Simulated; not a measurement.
## Relaxing ruthenium (simple cubic)

These are results of an electronic-structure code, DFT, revPBE, plane waves (420 eV) with PAW, scalar-relativistic, not measurements. (PAW data from PBE, frozen cores regenerated.)

k-point mesh 13×13×13, Fermi-Dirac smearing 0.1 eV, no spin polarisation. Cell and atoms relax.

Starting structure:

```yaml
crystal:
  lattice:
    - [2.4462764308, 0.0, 0.0]
    - [0.0, 2.4462764308, 0.0]
    - [0.0, 0.0, 2.4462764308]
  atoms:
    - { symbol: Ru, position: [0.0, 0.0, 0.0] }
hamiltonian:
  xc: revpbe
  pseudopotentials:
    kind: paw
    paw:
      Ru: "pseudopotentials/Ru.paw"
basis:
  ecutwfc: 420
  fft_grid_basis: typed
kpoints:
  mp_grid: { grid: [13, 13, 13], shift: [0, 0, 0] }
magnetization:
  spin_polarized: false
scf:
  occupations: { method: fermi_dirac, width: 0.1 }
relax:
  max_steps: 60
  f_tol: 0.01
  cell: {}
```

Task: The pressure at the start is 23.9 GPa. By how much does the volume change?

Result: From 14.64 to 16.05 Å³ per atom, 9.6 %. The final cell has a = 2.522 Å.

Task: How much energy does the relaxation gain?

Result: 96.2 meV per atom.

Run time: the revPBE relaxation behind this took 1.3 s (wall time) on 2 threads of AMD EPYC 9R45 (Zen 5). The host was shared, and the program was a development build.
